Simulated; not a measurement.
**Notes on ThAs2**

```
CELL_PARAMETERS angstrom
4.67276 0.00000 0.00000
-2.33638 4.04673 0.00000
0.00000 0.00000 4.43210
ATOMIC_POSITIONS crystal
As 0.33330 0.66670 0.50000
As 0.66660 0.33330 0.50000
Th 0.00000 0.00000 0.00000
```

The numbers come from plane-wave PAW DFT: PBE, no spin polarisation, 420 eV, 8×8×8 Γ-centred k points, fermi-dirac occupations (width 0.0486 eV). Nothing was relaxed.

**Question.** What does the stress say?

**Answer.** The pressure is -10.9 GPa (compression positive), so with the atoms held at these fractions the cell would first shrink. The principal stresses -17.8, -7.4, -7.4 GPa differ, so its shape would change too.

**Question.** What happens at the Fermi level?

**Answer.** It is a metal, with about 2.4 states/eV a cell as the mean within 0.25 eV of the Fermi level, mostly As p (34 %), Th f (30 %) and Th d (25 %).

**Question.** What do density and ELF say about some of the short contacts?

**Answer.** As–As at 2.70 Å: least valence density 0.32 e/Å³ and ELF 0.40 there. Th–As at 3.49 Å: least valence density 0.13 e/Å³ and ELF 0.20 there. These are pseudo-fields; inside the PAW spheres they differ from the all-electron ones.

**Question.** Which element gives electrons and which takes them?

**Answer.** Bader charges in e: Th +1.70, As -0.85. In the mean Th gives up most and As takes most.

Origin: a known structure type with other elements, at an estimated volume, so it need not be a known compound. Caveats: many states at the Fermi level without spin polarisation, so a magnetic state may lie lower.

The run behind this (3 atoms in its input) took 36 s on one thread (processor not recorded). The program was a development build.
